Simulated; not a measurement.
KLi2Gd, settings compared

The input file (plane waves):

```yaml
crystal:
  lattice:
    - [4.00049618, 6.92905752, 0.0]
    - [-2.00024809, 3.46452876, 0.0]
    - [0.0, -2.3096855, 7.2449715]
  atoms:
    - { symbol: Li, position: [0.131295, 0.26259, 0.78777] }
    - { symbol: Li, position: [0.631295, 0.26259, 0.78777] }
    - { symbol: Li, position: [0.368705, 0.73741, 0.21223] }
    - { symbol: Li, position: [0.868705, 0.73741, 0.21223] }
    - { symbol: K, position: [0.25, 0.5, 0.5] }
    - { symbol: K, position: [0.75, 0.5, 0.5] }
    - { symbol: Gd, position: [0.0, 0.0, 0.0], spin: 7.4 }
    - { symbol: Gd, position: [0.5, 0.0, 0.0], spin: 7.4 }
kpoints:
  mp_grid: { grid: [5, 5, 5], shift: [0, 0, 0] }
magnetization:
  spin_polarized: true
scf:
  occupations: { method: fermi_dirac }
hamiltonian:
  pseudopotentials: { kind: paw }
  xc: pbe
basis:
  ecutwfc: 420
output:
  forces: true
  stress: true
  eigenvalues: true
```

The command:

```bash
dft run input.yaml --threads 1 --pin off --max-ram 2560MiB --backend cpu --events-out ev --progress --plain --runs-dir out
```

Origin of the cell: a known structure type with other elements, at an estimated volume, so it need not be a known compound.

The smearing width isn't typed, so it takes its default of 0.1 eV.

Output of this run (shortened):

```
Warning: crystal.lattice misses the space group found at crystal.symmetry.tolerance 1.0e-5 in a digit that the deck types, which is why this is a warning: making the lattice exact moves one o […]
Pseudopotentials: kind: paw
Pseudopotential: Li, paw, valence charge 3, recommended cutoff 420 eV (normal), Li.paw
Pseudopotential: K, paw, valence charge 9, recommended cutoff 420 eV (normal), K.paw
Pseudopotential: Gd, paw, valence charge 18, recommended cutoff 420 eV (normal), Gd.paw
Functional definition: PBE
  exchange = pbe_x(kappa = kappa, mu = beta*pi^2/3)
  correlation = pbe_c(beta = beta)
Crystal: 8 atoms, lattice volume = 200.828 Å³
Basis set: ecut = 420 eV, 3947 PW (Γ), exchange–correlation on 108×54×108 points (8 copies of the dense FFT grid, shifted against one another)
Bands: 49, of which v1, the nominal top of the filled ones, is band 33 counted from 1 (32 counted from 0)
Symmetry: 8 space group operations
[… 10 lines left out …]
Initial density: superposition of atomic densities (chi_scale 0.1, normalization cell)
Starting moments: Σ|m| = 14.8 μB on 2 of 8 sites
Functional: x = pbe(κ = 0.804, μ = 0.219515), c = pbe(β = 0.066725)
SCF iter   1: F=—  HF=-22554.218635 eV  Δρ=1.67e-2  dr2=7.63e0  dr2_m=1.28e-1  M=15.421 μB ∫|m|=15.431 μB
SCF iter   2: F=—  HF=-22553.762971 eV  Δρ=1.37e-2  dr2=4.81e0  dr2_m=1.07e-1  M=15.823 μB ∫|m|=15.832 μB
SCF iter   3: F=—  HF=-22553.299162 eV  Δρ=5.89e-3  dr2=4.72e-1  dr2_m=3.41e-2  M=17.139 μB ∫|m|=17.152 μB
SCF iter   4: F=—  HF=-22553.337401 eV  Δρ=2.20e-3  dr2=3.87e-2  dr2_m=6.86e-4  M=17.917 μB ∫|m|=17.948 μB
SCF iter   5: F=—  HF=-22553.344442 eV  Δρ=1.30e-3  dr2=5.51e-3  dr2_m=1.00e-3  M=17.912 μB ∫|m|=17.946 μB
[… 3 lines left out …]
SCF iter   9: F=—  HF=-22553.342444 eV  Δρ=1.81e-5  dr2=1.93e-6  dr2_m=3.06e-7  M=17.912 μB ∫|m|=17.952 μB
SCF iter  10: F=—  HF=-22553.342446 eV  Δρ=3.49e-6  dr2=5.56e-8  dr2_m=1.21e-8  M=17.914 μB ∫|m|=17.954 μB
SCF iter  11: F=—  HF=-22553.342446 eV  Δρ=2.15e-6  dr2=1.67e-8  dr2_m=2.56e-9  M=17.914 μB ∫|m|=17.954 μB
SCF iter  12: F=-22553.342446 eV  HF=-22553.342446 eV  Δρ=3.58e-6  dr2=2.57e-8  dr2_m=6.34e-9  M=17.914 μB ∫|m|=17.955 μB
SCF iter  13: F=-22553.342446 eV  HF=-22553.342446 eV  Δρ=1.22e-7  dr2=1.20e-10  dr2_m=1.21e-11  M=17.914 μB ∫|m|=17.955 μB
SCF 1 converged in 13 iterations: F = -22553.342446 eV  dr2 = 1.20e-10
the search or the solves at the SCF's close seem to have found levels that the self-consistency loop had missed (the run counts 1). By its estimate they hold under 1e-12 electrons; where the […]
SCF converged after 13 iterations
an eigenvalue changed by more than its tolerance at an iteration that met the thresholds in force, so the SCF went on 1 time: the last check found none over its tolerance
Magnetization: 17.9140 μB (41.9570 up, 24.0430 down)
Absolute magnetization: 17.9548 μB (∫|ρ↑−ρ↓|, with the PAW one-centre terms)
Spin contamination: 0.0724 ħ² per cell (⟨S²⟩ above its minimum at these occupations)
Per-site moments (μB) at R_I (Å): [(0.180475, 1.144557), (0.180475, 1.144557), (0.180475, 1.144557), (0.180475, 1.144557), (0.021487, 1.283492), (0.021487, 1.283492), (7.350514, 1.144557), (7.350514, 1.144557)]
Free energy (F): -22553.342446 eV
Harris-Foulkes:  -22553.342446 eV  (|F-HF|=7.28e-12)
Internal energy: -22553.099279 eV  (E = F + TS)
E sigma→0 (E₀):  -22553.220862 eV
Entropy (-TS):   -0.243167 eV (-30.396 meV/atom)
Fermi energy:    6.750920 eV
--- Per-component energies (eV) ---
  E_band       = -749.211012
  E_kinetic    = 1412.305386
  E_local      = -7222.064432  (includes V_loc(G=0)·N_el)
  E_nonlocal   = 473.827490
  E_hartree    = 2897.880822
  E_xc         = -780.137203
  E_vxc        = -891.700614  (∫ρ·V_xc dr)
  E_paw        = -14547.672044  (= ΣΔE_a)
  E_vpaw       = -317.340208  (= ΣTr[D̂ρ^β])
  E_aug_tail   = 0.000050  (compensation charges beyond the density's cutoff)
  E_ewald      = -4787.239347
  E_smearing   = -0.243167  (= −TS)
[… 6 lines left out …]
  atom   4  Li     0.000969     0.000560     0.558189
  atom   5  K      0.000000     0.000000     0.000000
  atom   6  K      0.000000     0.000000     0.000000
  atom   7  Gd     0.000000     0.000000     0.000000
  atom   8  Gd    -0.000000     0.000000     0.000000
  max |Σ_I F_I| component: 1.11e-16 eV/Å
--- Stress (GPa, compression-positive) ---
        7.020207      -0.018028      -0.000745
       -0.018028       7.041023      -0.000430
       -0.000745      -0.000430      11.411656
  P = ⅓ Tr σ = 8.4910 GPa (84.910 kbar)
```

The same input was run again with these changes:

1. `scf.lower_state_search` default → light; `scf.initial_density.chi_scale` default → 0.3; `kpoints.mp_grid.grid` [5, 5, 5] → [2, 2, 2]
2. `scf.lower_state_search` default → "off"
3. `scf.occupations.width` default → 0.2; `kpoints.mp_grid.grid` [5, 5, 5] → [3, 3, 3]
4. `hamiltonian.xc` pbe → pbesol; `basis.ecutwfc` 420 → "29.4 Ry"; `hamiltonian.hubbard` default → { sites: [{ species: Gd, l: f, u_eff: 3.0 }], double_counting: fll }

| run | end | SCF iterations | P (GPa) | max force component (eV/Å) | moment (μB) | ΔE(σ→0) (meV/atom) |
| --- | --- | --- | --- | --- | --- | --- |
| base | converged | 13 | 8.49 | 0.558 | 17.91 | 0 |
| 1 | converged | 11 | 8.00 | 0.608 | 17.39 | -7.64 |
| 2 | converged | 21 | 8.49 | 0.558 | 17.91 | 0.00 |
| 3 | converged | 11 | 8.83 | 0.578 | 17.29 | 3.86 |
| 4 | converged | 12 | 7.32 | 0.539 | 18.31 | – |

Energies are compared only where functional, datasets, charge and starting cell are the same.

Not properties of the system: run 1 (too coarse or loose: `kpoints.mp_grid.grid` = [2, 2, 2]), run 3 (too coarse or loose: `scf.occupations.width` = 0.2, `kpoints.mp_grid.grid` = [3, 3, 3]).

Caveats of the base run: f shells without a U or exact exchange are poorly placed; no spin-orbit coupling, though heavy elements are present; one start, so the magnetic state may not be the lowest; the k mesh is coarse if the cell is a metal.

Run 3: wide smearing.
Run 4: the cutoff lies below the datasets' advice.

The base run took 120 s of wall time on 1 CPU thread(s) of a shared host, from the program's own first density.
